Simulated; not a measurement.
Computed with DFT PBE, scalar-relativistic, plane waves, PAW. All cells share a 420 eV cutoff and Γ-centred k meshes spaced at most about 0.3 Å⁻¹ (about 0.25 or finer for metals, 2π included). No spin polarisation in the final relaxations.

All energies are static (0 K, no zero-point motion).

Two relaxed structures of SiGe2S:

A.

Space group P4/mmm (No. 123). a = 3.732 Å, b = 3.732 Å, c = 5.325 Å, α = 90.00°, β = 90.00°, γ = 90.00°
```tsv
atom	site	symmetry	x	y	z
Si	1c	4/mmm	0.5000	0.5000	0.0000
Ge	1a	4/mmm	0.0000	0.0000	0.0000
Ge	1d	4/mmm	0.5000	0.5000	0.5000
S	1b	4/mmm	0.0000	0.0000	0.5000
```

B.

Space group P-6m2 (No. 187). a = 3.659 Å, b = 3.659 Å, c = 6.477 Å, α = 90.00°, β = 90.00°, γ = 120.00°
```
atom  site  symmetry       x       y       z
  Si    1a      -6m2  0.0000  0.0000  0.0000
  Ge    2i       3m.  0.6667  0.3333  0.7696
   S    1d      -6m2  0.3333  0.6667  0.5000
```

Question: Which form is favoured at zero pressure, and by what margin per atom?

Answer: A is lower, by 104 meV/atom. A has space group P4/mmm (No. 123), 18.5 Å³/atom and no gap on its mesh; B has space group P-6m2 (No. 187), 18.8 Å³/atom and no gap. Counting Ge or Si atoms around S (for each partner element, those within 1.25 times its shortest distance or 1.15 times the sum of covalent radii, where it is the nearest in units of that sum or under 1.3; the shortest distance is added where it is long for a bond), A has S 6 and B has S 6 from 2.7 Å. Even the lower one lies +0.08 eV/atom against the reference forms of the elements (uncorrected), so neither is stable at this level. Both come from invented guesses. A third cell relaxed alike, in R3m, lies 12 meV/atom below the lower of the two.

Cells relaxed within their symmetry can be saddle points.

Timing: 3 of the runs behind this (PBE cell relaxation; inputs of 4 atoms) took 56 s to 2.5 min of wall time each, on one thread of Arm Neoverse V2. Launch command: `dft run input.yaml --threads 1 --pin off --max-ram 2560MiB --backend cpu --events-out ev --progress --plain --runs-dir out`. The hosts were shared with other jobs. The program was a development build.
